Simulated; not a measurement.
# How far is this TiW3C4 from the hull?

The calculation used an electronic-structure code, DFT PBE, scalar-relativistic, plane waves, PAW. Settings: cutoff 420 eV, Γ-centred meshes spaced at most about 0.3 Å⁻¹, and about 0.25 Å⁻¹ or finer for metals (2π included), Gaussian smearing. No spin polarisation.

The zero of energy is the elements' standard structures at the same level; no fitted shifts are applied.

All energies are static (0 K, no zero-point motion). These runs have no spin–orbit coupling, which can matter for W. The reference form of C is held partly by dispersion forces, which this level lacks.

The competitors are the elements and 8 reference phases of this chemical system (from databases or known types: Ti2C, Ti3C2, Ti8C5, TiC, TiW, TiWC2, W2C, WC), relaxed at the same level; other known phases may be missing.

The candidate was reached from: Ti and W ordered on rock salt sites.

```cif
data_structure
_symmetry_space_group_name_H-M 'I4/mmm'
_symmetry_Int_Tables_number 139
_cell_length_a 4.3603
_cell_length_b 4.3603
_cell_length_c 8.7128
_cell_angle_alpha 90.000
_cell_angle_beta 90.000
_cell_angle_gamma 90.000
_cell_volume 165.65
loop_
_atom_site_label
_atom_site_type_symbol
_atom_site_symmetry_multiplicity
_atom_site_Wyckoff_symbol
_atom_site_fract_x
_atom_site_fract_y
_atom_site_fract_z
_atom_site_occupancy
Ti1 Ti 2 a 0.00000 0.00000 0.00000 1
W1 W 4 d 0.50000 0.00000 0.25000 1
W2 W 2 b 0.50000 0.50000 0.00000 1
C1 C 4 c 0.50000 0.00000 0.00000 1
C2 C 4 e 0.50000 0.50000 0.25310 1
```

The lowest competing mixture at this composition:

```csv
phase,space group,source,share of atoms,ΔE_f (eV/atom)
TiC,Fm-3m (No. 225),textbook type,0.2500,-0.831
WC,P-6m2 (No. 187),Materials Project,0.7500,-0.145
```

Task: What are the hull's energy here, the candidate's formation energy and its margin?

Result: The hull lies at -0.317 eV/atom, the weighted sum of the last column. The candidate has -0.086 eV/atom, which is 0.23 eV/atom above it. The candidate matches no cell in the subsets of the Crystallography Open Database and the Materials Project at hand. The margin is far too high for a likely synthesis.
